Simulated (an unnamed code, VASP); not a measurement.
## One calculation of Ge3N4, two programs

Contents of INCAR:

```
PREC     = Accurate       # precision mode
ENCUT    = 520            # plane-wave cutoff, eV
EDIFF    = 1E-6           # SCF threshold, eV
ISMEAR   = 0              # smearing method
SIGMA    = 0.1            # smearing width, eV
LREAL    = F              # projectors in reciprocal space
LASPH    = T              # aspherical terms in the spheres
NELM     = 60             # most SCF steps
ALGO     = Fast           # electronic algorithm
ISIF     = 2              # what is computed and relaxed
LWAVE    = F              # write WAVECAR
LCHARG   = T              # write CHGCAR
GGA      = PE             # functional
LELF     = T              # ELF
LVHAR    = T            
NBANDS   = 40             # bands
```

KPOINTS

```
Automatic mesh
0
Gamma
  10 10 10
```

Contents of POSCAR:

```
Ge3N4
1.0
    4.1551917317      0.0000000000      0.0000000000
    0.0000000000      4.1551917317      0.0000000000
    0.0000000000      0.0000000000      4.1551917317
Ge N
3 4
Direct
    0.5000000000      0.5000000000      0.0000000000
    0.0000000000      0.5000000000      0.5000000000
    0.5000000000      0.0000000000      0.5000000000
    0.5000000000      0.5000000000      0.5000000000
    0.5000000000      0.0000000000      0.0000000000
    0.0000000000      0.5000000000      0.0000000000
    0.0000000000      0.0000000000      0.5000000000
```

Input for the unnamed code:

```yaml
crystal:
  lattice:
    - [4.1551917317, 0.0, 0.0]
    - [0.0, 4.1551917317, 0.0]
    - [0.0, 0.0, 4.1551917317]
  atoms:
    - { symbol: Ge, position: [0.5, 0.5, 0.0] }
    - { symbol: Ge, position: [0.0, 0.5, 0.5] }
    - { symbol: Ge, position: [0.5, 0.0, 0.5] }
    - { symbol: "N", position: [0.5, 0.5, 0.5] }
    - { symbol: "N", position: [0.5, 0.0, 0.0] }
    - { symbol: "N", position: [0.0, 0.5, 0.0] }
    - { symbol: "N", position: [0.0, 0.0, 0.5] }
basis:
  ecutwfc: 420
kpoints:
  mp_grid: { grid: [10, 10, 10] }
  band_path:
    path:
      - [[0.0, 0.0, 0.0], [0.0, 0.5, 0.0], [0.5, 0.5, 0.0], [0.0, 0.0, 0.0], [0.5, 0.5, 0.5], [0.0, 0.5, 0.0]]
      - [[0.5, 0.5, 0.5], [0.5, 0.5, 0.0]]
    npoints: 14
hamiltonian:
  xc: pbe
scf:
  occupations: { method: gaussian, width: 0.1 }
  n_extra_bands: 17
output:
  forces: true
  stress: true
  eigenvalues: true
  populations: true
  dos: { projected: true, de: 0.02, nscf_kmesh: { grid: [12, 12, 12] } }
  bader: true
  write_density: true
  write_potential: true
  elf: true
  volumetric_format: npy
```

The cell was built by a generator and needn't be a form met in nature.

Alike in both runs: task single point; functional PBE; k mesh 10 × 10 × 10; occupations gaussian, width 0.1 eV; no spin polarisation.

|  | VASP | unnamed code |
| --- | --- | --- |
| version | VASP 6.6.1 | unnamed code |
| potentials or method | VASP PAW PBE potentials, release 64 (Ge_d, N) | scalar-relativistic, plane waves, PAW |
| plane-wave cutoff (eV) | 520 | 420 |
| valence electrons in the cell | 62 | 62 |

The unnamed code gave:

```
gap on the k mesh at the Fermi level (eV) : none
pressure (GPa)                            : 0.0
```

Question: Estimate VASP's values.

Answer: gap on the k mesh at the Fermi level (eV): none; pressure (GPa): 0.3.

A gap of «none» marks a metal or a gap that the smearing closes.

Run times:

- unnamed code: 81 s of wall time on 1 thread of an Intel Xeon Platinum 8488C (Sapphire Rapids), started by `dft run input.yaml --threads 1 --pin off --max-ram 2048MiB --backend cpu --events-out ev --progress --plain --runs-dir out`.

Each run was timed once on a host shared with other jobs, which can slow it. A run may also have computed things that aren't shown. The unnamed code was a development build. These times show the scale of the cost.
